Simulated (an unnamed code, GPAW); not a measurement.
## A script for SnClF (PBE in single-zeta orbitals)

These are simulated results from GPAW 26.7.0, not measurements. The cell was built from a prototype and was relaxed with r2SCAN in plane waves (unnamed code). It may be hypothetical. It is a single sheet, repeated along a and b, with vacuum along c. All runs are without spin polarisation.

In-plane lattice: a = 4.026 Å, b = 4.026 Å, γ = 120.0°; thickness between the outer nuclei 2.30 Å. Sn is surrounded by 3 F at 2.42 Å and 3 Cl at 2.84 Å; F is surrounded by 3 Sn at 2.42 Å; Cl is surrounded by 3 Sn at 2.84 Å.

The basis is minimal: single zeta, one radial function for each shell that the log's basis lists. It describes the filled bands fairly and the empty ones poorly.

Input script:

```python
import json
from ase import Atoms
from gpaw import GPAW, PW, FermiDirac

atoms = Atoms(['Sn', 'F', 'Cl'],
              cell=[[4.025855, -0.0, 0.0], [-2.012928, 3.486493, 0.0], [0.0, 0.0, 28.838149]],
              scaled_positions=[[0.0, 0.0, 0.323376], [0.333333, 0.666667, 0.346307], [0.666667, 0.333333, 0.266577]],
              pbc=True)
calc = GPAW(mode='lcao', basis='sz(dzp)', h=0.2, xc='PBE', kpts={'size': (6, 6, 1), 'gamma': True},
            occupations=FermiDirac(0.02), maxiter=100, legacy_gpaw=True, txt='gpaw.txt')
atoms.calc = calc
res = {'energy': atoms.get_potential_energy(force_consistent=True)}
res['electrons'] = calc.get_number_of_electrons()
res['k'] = calc.get_ibz_k_points().tolist()
res['levels'] = [calc.get_eigenvalues(kpt=i).tolist() for i in range(len(res['k']))]
points = [[0.0, 0.0, 0.0], [0.5, 0.0, 0.0], [0.333333, 0.333333, 0.0], [0.0, 0.333333, 0.0]]
bands = calc.fixed_density(kpts=points, symmetry='off', txt='bands.txt')
res['points'] = [bands.get_eigenvalues(kpt=i).tolist() for i in range(len(points))]
json.dump(res, open('results.json', 'w'))
print('free energy (eV):', round(res['energy'], 5))
```

Command: `python run.py`.

The log gpaw.txt, trimmed of paths, versions and times, then the last line on the terminal. An iter line gives the energy in eV and the logarithms of the changes of orbitals (plane waves alone) and density (c: converged):

```
___ ___ ___ _ _ _
 |   |   |_  | | | |

 | | | | | . | | | |

 |__ |  _|___|_____|  26.7.0
 |___|_|

Input parameters:
  basis: sz(dzp)
  h: 0.2
  kpts: {gamma: True,
         size: (6, 6, 1)}
  maxiter: 100
  mode: lcao
  occupations: {fixmagmom: False,
                name: fermi-dirac,
                width: 0.02}
  xc: PBE

System changes: positions, numbers, cell, pbc, initial_charges, initial_magmoms

Initialize ...

species:
  Sn:
    name:    Tin
    Z:       50.0
    valence: 14
    core:    36
    charge:  0.0  # [|e|]
    compensation charges:
      type: gauss
      rc: 0.38  # [Å]
      lmax: 2
    cutoffs:
      filter: 2.23  # [Å]
      core: 2.35  # [Å]
    projectors
    | kind |    occ | energy [eV] | rcut [Å] |

    |------|--------|-------------|----------|

    |   5s |  2.000 |     -10.538 |    1.201 |

    |   5p |  2.000 |      -3.696 |    1.270 |

    |   4d | 10.000 |     -25.845 |    1.185 |

    |    s |        |      16.674 |    1.201 |

    |    p |        |      23.515 |    1.270 |

    |    d |        |       1.367 |    1.185 |

    LCAO basis set for Sn:
      Name: sz(dzp)
      Number of radial functions: 3
      Number of spherical harmonics: 9
        l=0, rc=7.1250 Bohr: 5s-sz confined orbital
        l=1, rc=9.5469 Bohr: 5p-sz confined orbital
        l=2, rc=4.0625 Bohr: 4d-sz confined orbital
      Number of RI-basis functions 0

  F:
    name:    Fluorine
    Z:       9.0
    valence: 7
    core:    2
    charge:  0.0  # [|e|]
    compensation charges:
      type: gauss
      rc: 0.20  # [Å]
      lmax: 2
    cutoffs:
      filter: 1.14  # [Å]
      core: 0.74  # [Å]
    projectors
    | kind |    occ | energy [eV] | rcut [Å] |

    |------|--------|-------------|----------|

    |   2s |  2.000 |     -29.898 |    0.635 |

    |   2p |  5.000 |     -11.110 |    0.635 |

    |    s |        |      -2.687 |    0.635 |

    |    p |        |      16.102 |    0.635 |

    |    d |        |       0.000 |    0.635 |

    LCAO basis set for F:
      Name: sz(dzp)
      Number of radial functions: 2
      Number of spherical harmonics: 4
        l=0, rc=3.8594 Bohr: 2s-sz confined orbital
        l=1, rc=4.8750 Bohr: 2p-sz confined orbital
      Number of RI-basis functions 0

  Cl:
    name:    Chlorine
    Z:       17.0
    valence: 7
    core:    10
    charge:  0.0  # [|e|]
    compensation charges:
      type: gauss
      rc: 0.25  # [Å]
      lmax: 2
    cutoffs:
      filter: 1.40  # [Å]
      core: 1.49  # [Å]
    projectors
    | kind |    occ | energy [eV] | rcut [Å] |

    |------|--------|-------------|----------|

    |   3s |  2.000 |     -20.689 |    0.794 |

    |   3p |  5.000 |      -8.594 |    0.794 |

    |    s |        |       6.523 |    0.794 |

    |    p |        |      18.617 |    0.794 |

    |    d |        |       0.000 |    0.794 |

    LCAO basis set for Cl:
      Name: sz(dzp)
      Number of radial functions: 2
      Number of spherical harmonics: 4
        l=0, rc=5.1719 Bohr: 3s-sz confined orbital
        l=1, rc=6.2656 Bohr: 3p-sz confined orbital
      Number of RI-basis functions 0

Reference energy: -183279.723488  # eV

Spin-paired calculation

Convergence criteria:
 Maximum [total energy] change in last 3 cyles: 0.0005 eV / valence electron
 Maximum integral of absolute [dens]ity change: 0.0001 electrons / valence electron
 Maximum integral of absolute [eigenst]ate change: 4e-08 eV^2 / valence electron
 Maximum number of scf [iter]ations: 100
 (Square brackets indicate name in SCF output, whereas a 'c' in
 the SCF output indicates the quantity has converged.)

Symmetries present (total): 1

  ( 1  0  0)
  ( 0  1  0)
  ( 0  0  1)

36 k-points: 6 x 6 x 1 Monkhorst-Pack grid + [1/12,1/12,0.000000]
20 k-points in the irreducible part of the Brillouin zone
       k-points in crystal coordinates                weights
   0:     0.00000000    0.00000000    0.00000000          1/36
   1:     0.00000000    0.16666667    0.00000000          2/36
   2:     0.00000000    0.33333333    0.00000000          2/36
   3:     0.00000000    0.50000000    0.00000000          1/36
   4:     0.16666667   -0.33333333    0.00000000          2/36
   5:     0.16666667   -0.16666667    0.00000000          2/36
   6:     0.16666667    0.00000000    0.00000000          2/36
   7:     0.16666667    0.16666667    0.00000000          2/36
   8:     0.16666667    0.33333333    0.00000000          2/36
   9:     0.16666667    0.50000000    0.00000000          2/36
          ...
  19:     0.50000000    0.50000000    0.00000000          1/36

Wave functions: LCAO
  Diagonalizer: Serial LAPACK
  Atomic Correction: dense with blas
  Data-type: complex

Occupation numbers: Fermi-Dirac:
  width: 0.0200  # eV

Eigensolver
   LCAO using direct dense diagonalizer

Densities:
  Coarse grid: 16*16*144 grid
  Fine grid: 32*32*288 grid
  Total Charge: 0.000000

Density mixing:
  Method: separate
  Backend: msr1
  Linear mixing parameter: 0.05
  old densities: 10
  Width of damping distribution: 1.1
  Damping of long wavelength oscillations: 20

Hamiltonian:
  XC and Coulomb potentials evaluated on a 32*32*288 grid
  Using the PBE Exchange-Correlation functional
  Interpolation: tri-quintic (5. degree polynomial)
  Poisson solver: FastPoissonSolver using
    Stencil: 8*3+1=25 point O(h^6) finite-difference Laplacian
    FFT axes: [np.int64(0), np.int64(1), np.int64(2)]
    FST axes: []

XC parameters: PBE with 2 nearest neighbor stencil

Total number of cores used: 1

Number of atoms: 3
Number of atomic orbitals: 17
Number of bands in calculation: 17
Number of valence electrons: 28
Bands to converge: occupied
Positions:
   0 Sn     0.000000    0.000000    9.325565    ( 0.0000,  0.0000,  0.0000)
   1 F     -0.000002    2.324330    9.986853    ( 0.0000,  0.0000,  0.0000)
   2 Cl     2.012929    1.162163    7.687587    ( 0.0000,  0.0000,  0.0000)

Unit cell:
           periodic     x           y           z      points  spacing
  1. axis:    yes    4.025855   -0.000000    0.000000    16     0.2179
  2. axis:    yes   -2.012928    3.486493    0.000000    16     0.2179
  3. axis:    yes    0.000000    0.000000   28.838149   144     0.2003

  Lengths:   4.025855   4.025856  28.838149
  Angles:   90.000000  90.000000 120.000004

Effective grid spacing dv^(1/3) = 0.2223

iter:   1   -10.007143        c
iter:   2    -9.680275        c -1.23
iter:   3    -8.450210        c -1.27
iter:   4    -8.385519        c -1.95
iter:   5    -8.371846        c -2.11
iter:   6    -8.364606        c -2.36
iter:   7    -8.364200c       c -2.87
iter:   8    -8.363681c       c -3.05
iter:   9    -8.363678c       c -4.01c

Converged after 9 iterations.

Energy contributions relative to reference atoms: (reference = -183279.723488)

Kinetic:        +99.156992
Potential:      -89.713916
External:        +0.000000
XC:             -18.996444
Entropy (-ST):   -0.000000
Local:           +1.189691
SIC:             +0.000000
--------------------------
Free energy:     -8.363678
Extrapolated:    -8.363678

Showing only first 2 kpts
 Kpt  Band  Eigenvalues  Occupancy
  0    12     -5.84558    2.00000
  0    13     -4.98551    2.00000
  0    14     -1.60288    0.00000
  0    15      1.20585    0.00000

  1    12     -5.84208    2.00000
  1    13     -4.72138    2.00000
  1    14     -1.30267    0.00000
  1    15      0.85385    0.00000

Fermi level: -2.89815

Gap: 2.136 eV
Transition (v -> c):
  (s=0, k=14, n=13, [0.33, 0.33, 0.00]) -> (s=0, k=0, n=14, [0.00, 0.00, 0.00])
Direct/indirect transitions are different
Direct gap: 3.258 eV
Transition at: (s=0, k=19, n=13, [0.50, 0.50, 0.00])

free energy (eV): -8.36368
```

The gap in the log is over the mesh alone; results.json adds the listed points. PBE in single-zeta orbitals gives a gap of 2.14 eV. On the same cell, plane-wave PBE (unnamed code, 12×12×1 k points and the special points) gives a gap of 2.68 eV and r2SCAN a gap of 2.98 eV; on shared hosts these took about 21 and 55 core-seconds on the 3-atom cell. Spin-orbit coupling, left out in all these runs, can cut or reorder the gap by tenths of an eV, up to about 1 eV with Pb or Bi.

No spin-orbit coupling is included; it can move band edges with weight on the heavy atoms by tenths of an eV.
